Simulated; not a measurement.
These are results of an electronic-structure code, DFT PBE, scalar-relativistic, plane waves, PAW, not measurements. All cells share a 420 eV cutoff and Γ-centred k meshes spaced at most about 0.3 Å⁻¹ (about 0.25 or finer for metals, 2π included). Spin is collinear in cells that carry moments; the others ran without spin or lost their moments.

Temperature and zero-point effects are left out.

Question: Order these relaxed structures of LaNbF3 by energy, lowest first, with the energy over the lowest of them.
1.
(parallel moments up to 0.4 μB)
```
CELL_PARAMETERS angstrom
5.27700 0.00000 0.00000
-2.63850 4.57002 0.00000
0.00000 0.00000 6.99694
ATOMIC_POSITIONS crystal
La 0.33333 0.66667 0.75000
La 0.66667 0.33333 0.25000
Nb 0.00000 0.00000 0.25000
Nb 0.00000 0.00000 0.75000
F 0.72157 0.00000 0.00000
F 0.00000 0.72157 0.00000
F 0.27843 0.27843 0.00000
F 0.27843 0.00000 0.50000
F 0.00000 0.27843 0.50000
F 0.72157 0.72157 0.50000
```

2.
(no moments)
```
CELL_PARAMETERS angstrom
2.00591 -5.52042 0.00000
2.00591 5.52042 0.00000
0.00000 0.00000 6.82659
ATOMIC_POSITIONS crystal
La 0.20727 0.79273 0.25000
La 0.79273 0.20727 0.75000
Nb 0.00000 0.00000 0.50000
Nb 0.00000 0.00000 0.00000
F 0.85759 0.14241 0.25000
F 0.14241 0.85759 0.75000
F 0.37740 0.62260 0.52265
F 0.37740 0.62260 0.97735
F 0.62260 0.37740 0.02265
F 0.62260 0.37740 0.47735
```

3.
(no moments)
```
CELL_PARAMETERS angstrom
3.90749 0.00000 0.00000
0.00000 3.90749 0.00000
0.00000 0.00000 16.14498
ATOMIC_POSITIONS crystal
La 0.50000 0.00000 0.39334
La 0.00000 0.50000 0.60666
Nb 0.00000 0.50000 0.97953
Nb 0.50000 0.00000 0.02047
F 0.00000 0.00000 0.32380
F 0.50000 0.50000 0.32380
F 0.50000 0.50000 0.67620
F 0.00000 0.00000 0.67620
F 0.50000 0.50000 0.50000
F 0.00000 0.00000 0.50000
```

Answer: 3 (0 meV/atom), 1 (431 meV/atom), 2 (465 meV/atom). Forms: cell 3 P4/nmm; cell 1 P6_322; cell 2 Cmcm. Counting F atoms around La and Nb (those within 1.25 times the shortest such distance or 1.15 times the sum of covalent radii; a plus sign parts nearer from farther groups; the shortest distance is added where it is long for a bond): cell 3 has La 4+4, Nb 4+4+8 from 5.3 Å; cell 1 has La 6, Nb 6; cell 2 has La 8, Nb 6. All come from invented guesses.

No dispersion correction is applied, so the spacing and binding between layers, chains or molecules are poorly described (P4/nmm), and this can change margins and order among such cells. A magnetic state wasn't ruled out in cells without spin, among them P4/nmm, Cmcm. Another magnetic order may lie lower. Cells relaxed within their symmetry can be saddle points. Some structure types and database cells were kept out of the candidates from the start, so a known form may be missing.
